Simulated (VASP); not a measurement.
# Si5Ge3 (C2) in VASP: relaxation of cell and atoms with PBE

Aim: the relaxation of cell and atoms of Si5Ge3 with PBE.

Everything below comes from runs of VASP 6.6.1. Logs are shortened: lines on timing, memory, paths and dates and some standing lists are left out, and cuts for length are marked.

### 1 The structure

The structure is monoclinic, space group C2 (No. 5). The conventional cell has a = 13.561 Å, b = 7.829 Å, c = 7.829 Å, α = 90.00°, β = 125.26°, γ = 90.00°. Around Si (site symmetry 1) lie 3 Si at 2.40 Å and 1 Ge at 2.40 Å. Si (site symmetry 1) has 2 Si at 2.40 Å and 2 Ge at 2.40 Å as nearest neighbours. Si (site symmetry 1) is surrounded by 2 Si at 2.40 Å and 2 Ge at 2.40 Å. Si (site symmetry 1) is surrounded by 2 Ge at 2.40 Å and 2 Si at 2.40 Å. Si (site symmetry 1) is surrounded by 3 Si at 2.40 Å and 1 Ge at 2.40 Å. Ge (site symmetry 1) is surrounded by 3 Si at 2.40 Å and 1 Ge at 2.40 Å. Around Ge (site symmetry 1) lie 3 Si at 2.40 Å and 1 Ge at 2.40 Å. Ge (site symmetry 1) is surrounded by 2 Ge at 2.40 Å and 2 Si at 2.40 Å.

The cell comes from a database or a generator and needn't be the stable form of this composition.

### 2 Relaxation of cell and atoms, PBE

INCAR

```
SYSTEM = Si5Ge3
ALGO = Fast ; EDIFF = 1E-6
EDIFFG = -0.005 ; ENCUT = 400
GGA = PE ; IBRION = 2
ISIF = 3 ; ISMEAR = 0
LASPH = .True. ; LCHARG = .False.
LREAL = .False. ; LWAVE = .False.
NELM = 100 ; NSW = 40
PREC = Accurate ; SIGMA = 0.01
```

KPOINTS

```
k-points
0
Gamma
  6 6 6
  0 0 0
```

POSCAR

```
Si5Ge3
1.0
    0.0000000000      5.5362000000      5.5362000000
    5.5362000000      0.0000000000      5.5362000000
    5.5362000000      5.5362000000      0.0000000000
Si Ge
10 6
Direct
    0.0000000000      0.0000000000      0.0000000000
    0.0000000000      0.5000000000      0.5000000000
    0.1250000000      0.1250000000      0.1250000000
    0.1250000000      0.6250000000      0.1250000000
    0.1250000000      0.6250000000      0.6250000000
    0.5000000000      0.0000000000      0.0000000000
    0.5000000000      0.0000000000      0.5000000000
    0.5000000000      0.5000000000      0.5000000000
    0.6250000000      0.1250000000      0.1250000000
    0.6250000000      0.1250000000      0.6250000000
    0.0000000000      0.0000000000      0.5000000000
    0.0000000000      0.5000000000      0.0000000000
    0.1250000000      0.1250000000      0.6250000000
    0.5000000000      0.5000000000      0.0000000000
    0.6250000000      0.6250000000      0.1250000000
    0.6250000000      0.6250000000      0.6250000000
```

Potentials or basis: VASP PAW PBE potentials, release 64 (Si, Ge_d).

Command:

```sh
cat potpaw_PBE.64/Si/POTCAR potpaw_PBE.64/Ge_d/POTCAR > POTCAR
mpirun -np 1 vasp_std > vasp.out
```

OUTCAR:

```text
SYSTEM = Si5Ge3
   EDIFF = 1E-6
   EDIFFG = -0.005
   ENCUT = 400
   GGA = PE
   IBRION = 2
   ISIF = 3
   ISMEAR = 0
   LASPH = .True.
   LREAL = .False.
   NELM = 100
   NSW = 40
   PREC = Accurate

 ion  position               nearest neighbor table
   1  0.000  0.000  0.000-   4 2.40   9 2.40  13 2.40   3 2.40
   2  0.000  0.500  0.500-   4 2.40  13 2.40  16 2.40   5 2.40
   3  0.125  0.125  0.125-   6 2.40  11 2.40  12 2.40   1 2.40
   4  0.125  0.625  0.125-   1 2.40   2 2.40  14 2.40  12 2.40
   5  0.125  0.625  0.625-   8 2.40  11 2.40  12 2.40   2 2.40
   6  0.500  0.000  0.000-   3 2.40  10 2.40  15 2.40   9 2.40
[... 8 lines left out ...]
  15  0.625  0.625  0.125-   6 2.40   8 2.40  12 2.40  14 2.40
  16  0.625  0.625  0.625-   2 2.40   7 2.40  14 2.40   8 2.40

  LATTYP: Found a face centered cubic cell.
 ALAT       =    11.0724000000

  Lattice vectors:

 A1 = (   0.0000000000,   5.5362000000,   5.5362000000)
 A2 = (   5.5362000000,   0.0000000000,   5.5362000000)
 A3 = (   5.5362000000,   5.5362000000,   0.0000000000)

Analysis of symmetry for initial positions (statically):
=====================================================================
 Subroutine PRICEL returns:
 Original cell was already a primitive cell.

 Routine SETGRP: Setting up the symmetry group for a
 face centered cubic supercell.

 Subroutine GETGRP returns: Found  2 space group operations
 (whereof  1 operations were pure point group operations)
 out of a pool of 48 trial point group operations.

The static configuration has the point symmetry C_1 .
 The point group associated with its full space group is C_2 .

Analysis of symmetry for dynamics (positions and initial velocities):
=====================================================================
 Subroutine PRICEL returns:
 Original cell was already a primitive cell.

 Routine SETGRP: Setting up the symmetry group for a
 face centered cubic supercell.

 Subroutine GETGRP returns: Found  2 space group operations
 (whereof  1 operations were pure point group operations)
 out of a pool of 48 trial point group operations.

The dynamic configuration has the point symmetry C_1 .
 The point group associated with its full space group is C_2 .

 Subroutine INISYM returns: Found  2 space group operations
 (whereof  1 operations are pure point group operations),
 and found     1 'primitive' translations

----------------------------------------------------------------------------------------

                                     Primitive cell

  volume of cell :     339.3636
[... 130 lines left out ...]
   EMIN   =  10.00;   EMAX   =-10.00  energy-range for DOS
   EFERMI =   0.00;   METHOD = LEGACY
   ISMEAR =     0;   SIGMA  =   0.01  broadening in eV -4-tet -1-fermi 0-gaus
   EFERMI_NEDOS =   21; number of points for ismear=-14 and -15
   IALGO  =     68    algorithm
   IMIX   =      4    mixing-type and parameters
     AMIX     =   0.40;   BMIX     =  1.00
     AMIX_MAG =   1.60;   BMIX_MAG =  1.00
  volume/ion in A,a.u.               =      21.21       143.13
  Fermi-wavevector in a.u.,A,eV,Ry     =   1.170380  2.211698 18.637121  1.369790
  Thomas-Fermi vector in A             =   2.306839
   LORBIT       =      0    0 simple, 1 ext, 2 COOP (PROOUT), +10 PAW based schemes
   GGA     = PE    functional components
   LHFCALC =     F    Hartree Fock is set to
   AEXX    =    0.0000 exact exchange contribution
   IVDW    =     0    specifies the selected vdW correction
   LEPSILON=     F    determine dielectric tensor
   LRPA    =     F    only Hartree local field effects (RPA)
 conjugate gradient relaxation of ions
 non-spin polarized calculation
 RMM-DIIS sequential band-by-band and
 Gauss-broadening in eV      SIGMA  =   0.01
  energy-cutoff  :      400.00
  volume of cell :      339.36
 maximum number of plane-waves:      6218
 NGX is ok and might be reduce to    54
   NGX = 25   NGY = 25   NGZ = 25

--------------------------------------- Ionic step        1  -------------------------------------------

 number of electron     124.0000055 magnetization

 Free energy of the ion-electron system (eV)
  ---------------------------------------------------
  ext. energy  EPLUGINS =         0.00000000
  ---------------------------------------------------
  free energy    TOTEN  =       -80.94323509 eV

  energy without entropy =      -80.94323509  energy(sigma->0) =      -80.94323509

------------------------ aborting loop because EDIFF is reached ----------------------------------------

  FORCE on cell =-STRESS in cart. coord.  units (eV):
  Direction    XX          YY          ZZ          XY          YZ          ZX
  --------------------------------------------------------------------------------------
  -------------------------------------------------------------------------------------
  Total        2.2069454      2.2175954      2.2069454      0.0777610      0.0777610      0.0002710
  in kB       10.4192598     10.4695397     10.4192598      0.3671192      0.3671192      0.0012795
  external PRESSURE =      10.4360197 kB  Pullay stress =       0.0000000 kB
[... 337 lines left out ...]
--------------------------------------- Ionic step        8  -------------------------------------------

 number of electron     123.9999997 magnetization

 Free energy of the ion-electron system (eV)
  ---------------------------------------------------
  ext. energy  EPLUGINS =         0.00000000
  ---------------------------------------------------
  free energy    TOTEN  =       -81.08995875 eV

  energy without entropy =      -81.08995875  energy(sigma->0) =      -81.08995875

 E-fermi :   5.3028     XC(G=0):  -9.5221

 val. band max:        5.2592227304   @ k =   0.0000   0.0000   0.0000
 cond. band min:       5.6543653172   @ k =   0.0000   0.0000   0.0000
 fundamental gap:      0.3951425868
 Fermi energy:         5.3027931843

 k-point     1 :       0.0000    0.0000    0.0000
  band No.  band energies     occupation
      1     -19.1659      2.00000
      2     -19.1596      2.00000
      3     -19.1362      2.00000
      4     -19.1191      2.00000
      5     -19.0790      2.00000
      6     -19.0788      2.00000
[... 1837 lines left out ...]
     73       8.7244      0.00000
     74       8.9949      0.00000

 [... further k-points ...]

------------------------ aborting loop because EDIFF is reached ----------------------------------------

  FORCE on cell =-STRESS in cart. coord.  units (eV):
  Direction    XX          YY          ZZ          XY          YZ          ZX
  --------------------------------------------------------------------------------------
  -------------------------------------------------------------------------------------
  Total       -0.0532316     -0.0539684     -0.0532316      0.0028181      0.0028181     -0.0004588
  in kB       -0.2478427     -0.2512731     -0.2478427      0.0131211      0.0131210     -0.0021363
  external PRESSURE =      -0.2489862 kB  Pullay stress =       0.0000000 kB
[... 31 lines left out ...]
  FREE ENERGIE OF THE ION-ELECTRON SYSTEM (eV)
  ---------------------------------------------------
  free  energy   TOTEN  =       -81.0899587463 eV

  energy  without entropy=      -81.0899587463  energy(sigma->0) =      -81.08995875

 reached required accuracy - stopping structural energy minimisation
```

OSZICAR:

```text
N       E                     dE             d eps       ncg     rms          rms(c)
DAV:   1     0.131986416805E+04    0.13199E+04   -0.46120E+04 13010   0.281E+03
DAV:   2     0.182979013035E+03   -0.11369E+04   -0.10961E+04 10064   0.869E+02
[... 70 lines left out ...]
   7 F= -.81089941E+02 E0= -.81089941E+02  d E =-.618858E-04
       N       E                     dE             d eps       ncg     rms          rms(c)
DAV:   1    -0.810900977040E+02   -0.15628E-03   -0.48870E-03 15740   0.449E-01    0.700E-02
RMM:   2    -0.810899995496E+02    0.98154E-04   -0.22568E-04 12234   0.115E-01    0.382E-02
RMM:   3    -0.810899600772E+02    0.39472E-04   -0.11792E-04 12286   0.655E-02    0.620E-03
RMM:   4    -0.810899586334E+02    0.14438E-05   -0.21705E-05 12690   0.278E-02    0.573E-03
RMM:   5    -0.810899587463E+02   -0.11288E-06   -0.65667E-06  9379   0.123E-02
   8 F= -.81089959E+02 E0= -.81089959E+02  d E =-.172599E-04
```

It took 66 min on 1 thread of Intel Xeon 6975P-C (Granite Rapids), shared host; peak memory 0.96 GiB.

What came out:

```yaml
Free_energy: -81.0900 eV
Relaxed_volume: 21.51 Å³/atom
Relaxed_cell: a = 7.864 Å, b = 7.866 Å, c = 7.864 Å, α = 60.02°, β = 60.01°, γ = 60.02°
Space_group_after_relaxing_to_0.05_Å: C2 (No. 5)
Energy_gained_by_relaxing: 9.2 meV/atom
Ionic_steps: 8
Pressure_after_relaxing: 0.0 GPa
Band_gap_on_the_k_mesh: 0.40 eV, direct
```

Forces in eV/Å, atoms in the order of the input:
```
Si  -0.001  0.000  0.001
Si   0.000  0.000  0.000
Si   0.001  0.000  0.000
Si  -0.002  0.001  0.000
Si   0.000  0.000  0.000
Si   0.000  0.001  0.000
Si   0.000  0.000 -0.001
Si   0.000 -0.001  0.002
Si   0.000 -0.001  0.000
Si  -0.001  0.000  0.001
Ge   0.000  0.001 -0.001
Ge   0.001  0.000  0.002
Ge   0.001 -0.001  0.000
Ge   0.002  0.000  0.001
Ge  -0.001  0.000 -0.002
Ge  -0.002  0.000 -0.001
```

The path:
```csv
step,energy change (eV),largest force (eV/Å),pressure (GPa),volume (Å³)
1,0.0000,0.5823,1.04,339.36
2,-0.1364,0.1399,-0.44,346.19
3,-0.1378,0.0984,-0.64,346.99
4,-0.1459,0.0413,0.16,343.18
5,-0.1466,0.0200,0.01,343.99
6,-0.1467,0.0064,0.03,344.00
7,-0.1467,0.0059,0.02,344.00
8,-0.1467,0.0022,-0.02,344.12
```

Final structure:
```
Si Ge
1.0
    -0.00116    5.56072    5.56090
     5.56190   -0.00216    5.56190
     5.56090    5.56072   -0.00116
Si Ge
10 6
Direct
  0.99861 0.99851 0.00457
  0.00319 0.50292 0.49693
  0.12806 0.12184 0.12207
  0.12203 0.62809 0.12809
  0.12807 0.62208 0.62181
  0.49827 0.00453 0.99858
  0.50293 0.00316 0.49695
  0.49691 0.49691 0.50297
  0.62642 0.12047 0.12673
  0.62043 0.12649 0.62639
  0.99850 0.99845 0.49823
  0.00481 0.49821 0.99846
  0.12677 0.12655 0.62650
  0.49678 0.49673 0.00331
  0.62169 0.62827 0.12822
  0.62654 0.62679 0.62019
```
